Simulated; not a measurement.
A surface is cut from this relaxed crystal of PbI2:

```yaml
crystal:
  lattice:
    - [4.55261, 0.00000, 0.00000]
    - [-2.27631, 3.94268, 0.00000]
    - [0.00000, 0.00000, 6.97948]
  atoms:
    - { symbol: Pb, position: [0.00000, 0.00000, 0.00000] }
    - { symbol: I, position: [0.33333, 0.66667, 0.27108] }
    - { symbol: I, position: [0.66667, 0.33333, 0.72892] }
```

Miller indices refer to the conventional cell of P-3m1 (No. 164), a = 4.553 Å, b = 4.553 Å, c = 6.979 Å, α = 90.00°, β = 90.00°, γ = 120.00°. The bulk's gap is 2.18 eV.

The (011) slab of 3 planes, 7.3 Å thick with 15 Å of vacuum as cut; outer planes PbI2 (top) and PbI2 (bottom).

Theory: DFT PBE+D3(BJ), scalar-relativistic, plane waves, PAW. Plane waves to 420 eV, a k mesh through Γ of 6×4×1 on the computed 9-atom cell and Gaussian smearing (0.05 eV); no spin polarisation. A dipole correction removes the field between periodic images along c.

With the atoms at the bulk's places:

* Surface energy (mean of both faces): 0.27 J/m²
* Gap of the slab on the mesh: 2.15 eV

Q: What changes when all atoms relax?

A: The energy falls by 0.033 J/m² a face, and the largest move is 0.14 Å.

* Surface energy (mean of both faces): 0.23 J/m²
* Gap of the slab on the mesh: 2.33 eV

```tsv
plane (bottom to top)	atoms	spacing to next, bulk (Å)	relaxed (Å)	change (%)	rumpling (Å)
1	PbI2	3.433	3.382	-1.5	0.449
2	PbI2	3.433	3.382	-1.5	0.545
3	PbI2				0.449
```

Slabs this thin can still miss converged surface energies by a few hundredths of a J/m² and work functions by about a tenth of an eV.

Spin-orbit coupling is left out, which matters for the bands of heavy elements.

Worked out: the slab's 9 atoms lie 1.069 eV above the same atoms in the bulk. Shared over two faces of 36.49 Å² this is 14.6 meV/Å², and 1 eV/Å² is 16.02 J/m², which gives 0.23 J/m². The cut crosses 2 bonds a cell (neighbours within 10 % of the shortest distances), so each costs 0.53 eV on this count.

The (011) cut runs across the PbI2 layers and severs Pb–I bonds, unlike basal cleavage, which only parts iodine sheets held by dispersion. The cost is still modest at 0.23 J/m², as expected for soft, polarisable Pb–I bonding and stoichiometric planes that leave no excess charge on either face. The 0.53 eV per crossed bond is best read as an average cleavage cost, since it also contains relaxation and the loss of interlayer attraction, and not as a Pb–I bond energy.

Relaxation is mild: the planes draw together by 1.5 %, and much of their rumpling is already present in the bulk, where iodine lies off the Pb plane. The gap nevertheless widens from 2.15 to 2.33 eV, probably because the shifts strengthen the remaining Pb–I bonds and move surface-weighted iodine p and lead p states apart. Confinement may help to lift the relaxed gap above the bulk value, so the widening cannot be assigned to an isolated (011) surface.

Wall-clock times, where recorded: PBE+D3(BJ) cell relaxation (3 atoms), 35 s; PBE+D3(BJ) single point (2 runs, 3 to 9 atoms), 13 to 71 s each; PBE+D3(BJ) relaxation (9 atoms), 5.9 min. They ran on 2 threads of Arm Neoverse V1. Launch command: `dft run input.yaml --threads 2 --pin off --max-ram 5632MiB --backend cpu --events-out ev --progress --plain --runs-dir out`. The times give a sense of scale, and aren't a controlled comparison. The hosts were shared, so the times are rough. The program was a development build.
